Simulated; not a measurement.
Theory: DFT PBE, scalar-relativistic, plane waves, PAW. Settings: cutoff 420 eV, Γ-centred meshes spaced at most about 0.3 Å⁻¹, and about 0.25 Å⁻¹ or finer for metals (2π included), Gaussian smearing. No spin polarisation.

All energies are static (0 K, no zero-point motion).

Question: Which of these relaxed structures of La₂ZrO₄ is the lowest in energy?
A.

```
CELL_PARAMETERS angstrom
6.29734 0.00000 0.00000
0.00000 9.80174 0.00000
0.00000 0.00000 3.46012
ATOMIC_POSITIONS crystal
La 0.55805 0.17026 0.50000
La 0.44195 0.82974 0.50000
La 0.05805 0.32974 0.50000
La 0.94195 0.67026 0.50000
Zr 0.50000 0.50000 0.00000
Zr 0.00000 0.00000 0.00000
O 0.64875 0.69455 0.00000
O 0.35125 0.30545 0.00000
O 0.31704 0.57183 0.50000
O 0.68296 0.42817 0.50000
O 0.14875 0.80545 0.00000
O 0.85125 0.19455 0.00000
O 0.81704 0.92817 0.50000
O 0.18296 0.07182 0.50000
```

B.

```
CELL_PARAMETERS angstrom
-2.07940 2.07940 6.37997
2.07940 -2.07940 6.37997
2.07940 2.07940 -6.37997
ATOMIC_POSITIONS crystal
La 0.65221 0.65221 0.00000
La 0.34779 0.34779 0.00000
Zr 0.00000 0.00000 0.00000
O 0.83055 0.83055 0.00000
O 0.16945 0.16945 0.00000
O 0.50000 0.00000 0.50000
O 0.00000 0.50000 0.50000
```

C.

```
CELL_PARAMETERS angstrom
3.94250 0.00000 0.00000
0.00000 1.61976 8.74070
0.00000 -1.61976 8.74070
ATOMIC_POSITIONS crystal
La 0.50000 0.90218 0.90218
La 0.00000 0.07325 0.07325
Zr 0.50000 0.70890 0.70890
O 0.50000 0.57708 0.57708
O 0.00000 0.44220 0.44220
O 0.50000 0.29800 0.29800
O 0.00000 0.68338 0.68338
```

Answer: A. The next of these, B, lies 124 meV/atom higher. Forms: A Pbam; B I4/mmm; C Amm2. Counting O atoms around La and Zr (those within 1.25 times the shortest such distance or 1.15 times the sum of covalent radii; a plus sign parts nearer from farther groups; a slash parts the counts of unlike sites): A has La 7, Zr 6; B has La 1+8, Zr 6; C has La 6/6+2, Zr 2+3. All come from invented guesses.

Cells relaxed within their symmetry can be saddle points. Some types were kept out of the candidates beforehand, so the set may lack a known form.
